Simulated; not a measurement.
These are results of an electronic-structure code, DFT PBE, scalar-relativistic, plane waves, PAW, and for the lanthanide a 4f-in-core norm-conserving potential, not measurements. All cells share a 770 eV cutoff and Γ-centred k meshes spaced at most about 0.3 Å⁻¹ (about 0.25 or finer for metals, 2π included). No spin polarisation.

These are static total energies at zero pressure.

Question: Order these relaxed structures of ErAg by energy, lowest first, with the energy over the lowest of them.
A.

```
CELL_PARAMETERS angstrom
3.59294 0.00000 0.00000
0.00000 3.59294 0.00000
0.00000 0.00000 3.59294
ATOMIC_POSITIONS crystal
Er 0.50000 0.50000 0.50000
Ag 0.00000 0.00000 0.00000
```

B.

```
CELL_PARAMETERS angstrom
3.79207 0.00000 0.00000
-1.89604 3.28403 0.00000
0.00000 0.00000 16.49759
ATOMIC_POSITIONS crystal
Er 0.33333 0.66667 0.87451
Er 0.66667 0.33333 0.12549
Er 0.66667 0.33333 0.37451
Er 0.33333 0.66667 0.62549
Ag 0.33333 0.66667 0.25000
Ag 0.66667 0.33333 0.75000
Ag 0.00000 0.00000 0.50000
Ag 0.00000 0.00000 0.00000
```

Answer: A (0 meV/atom), B (243 meV/atom). Forms: A caesium chloride type, Pm-3m; B P6_3/mmc. Counting all near atoms (those within 1.25 times the shortest distance at each site; a plus sign parts nearer from farther groups): A has Er 8+6, Ag 8+6; B has Er 6, Ag 6. Origin: A, reached from a cell as deposited in COD, among other starts; B, invented.

Cells relaxed within their symmetry can be saddle points. Some structure types and database cells were kept out of the candidates from the start, so a known form may be missing.

The lanthanide is trivalent by construction, without f bands, f moments or other valences.
